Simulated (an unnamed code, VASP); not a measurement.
# NbC4: VASP beside the unnamed code

```
CELL_PARAMETERS angstrom
-2.68475 2.68475 2.68475
2.68475 -2.68475 2.68475
2.68475 2.68475 -2.68475
ATOMIC_POSITIONS crystal
Nb 0.00000 0.00000 0.00000
C 0.50000 0.50000 0.50000
C 0.00000 0.00000 0.50000
C 0.00000 0.50000 0.00000
C 0.50000 0.00000 0.00000
```

Alike in both runs: task relaxation of cell and atoms; functional PBE; k mesh 4 × 4 × 4; occupations gaussian, width 0.1 eV; no spin polarisation.

|  | VASP | unnamed code |
| --- | --- | --- |
| version | VASP 6.6.1 | unnamed code |
| potentials or method | VASP PAW PBE potentials, release 64 (Nb_sv, C) | scalar-relativistic, plane waves, PAW |
| plane-wave cutoff (eV) | 600 | 420 |
| valence electrons in the cell | 29 | 29 |

```csv
,VASP,unnamed code,unnamed code less VASP
"gap on the k mesh at the Fermi level, each at its own relaxed structure (eV)",none,none,-
relaxed volume (Å³/atom),11.92,11.95,+0.038
relaxed cell length with the largest relative difference (Å),4.262,4.266,+0.0045
energy change over the relaxation (meV/atom),-363,-356,+6.6
```

A gap of «none» marks a metal or a gap that the smearing closes.

Caveats: the k mesh is coarse (spacing up to 0.41 Å⁻¹), so the values aren't converged; the volume moved by over 15 % (VASP).

Run times:

- unnamed code: 10 s of wall time on 1 thread of an Arm Neoverse N1, started by `dft run input.yaml --threads 1 --pin off --max-ram 2560MiB --backend cpu --events-out ev --progress --plain --runs-dir out`.

Each run was timed once on a host shared with other jobs, which can slow it. The unnamed code's time covers its whole relaxation, of 6 steps. The unnamed code was a development build. These times show the scale of the cost.
